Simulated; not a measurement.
# Pt, simple cubic: geometry optimisation

These are results of an electronic-structure code, DFT, PBEsol, plane waves (420 eV) with PAW, scalar-relativistic, not measurements. (PAW data from PBE, frozen cores regenerated.)

k-point mesh 12×12×12, Fermi-Dirac smearing 0.1 eV, no spin polarisation. Cell and atoms relax.

Starting structure:

```yaml
crystal:
  lattice:
    - [2.5356188197, 0.0, 0.0]
    - [0.0, 2.5356188197, 0.0]
    - [0.0, 0.0, 2.5356188197]
  atoms:
    - { symbol: Pt, position: [0.0, 0.0, 0.0] }
hamiltonian:
  xc: pbesol
  pseudopotentials:
    kind: paw
    paw:
      Pt: "pseudopotentials/Pt.paw"
basis:
  ecutwfc: 420
  fft_grid_basis: typed
kpoints:
  mp_grid: { grid: [12, 12, 12], shift: [0, 0, 0] }
magnetization:
  spin_polarized: false
scf:
  occupations: { method: fermi_dirac, width: 0.1 }
relax:
  max_steps: 60
  f_tol: 0.01
  cell: {}
```

Q: The pressure at the start is 15.6 GPa. By how much does the volume change?

A: From 16.30 to 17.34 Å³ per atom, 6.3 %. The final cell has a = 2.588 Å.

Q: How much energy does the relaxation gain?

A: 47.3 meV per atom.

Timing: the PBEsol relaxation behind this took 3.9 s (wall time) on 2 threads (processor not recorded). The program was a development build.
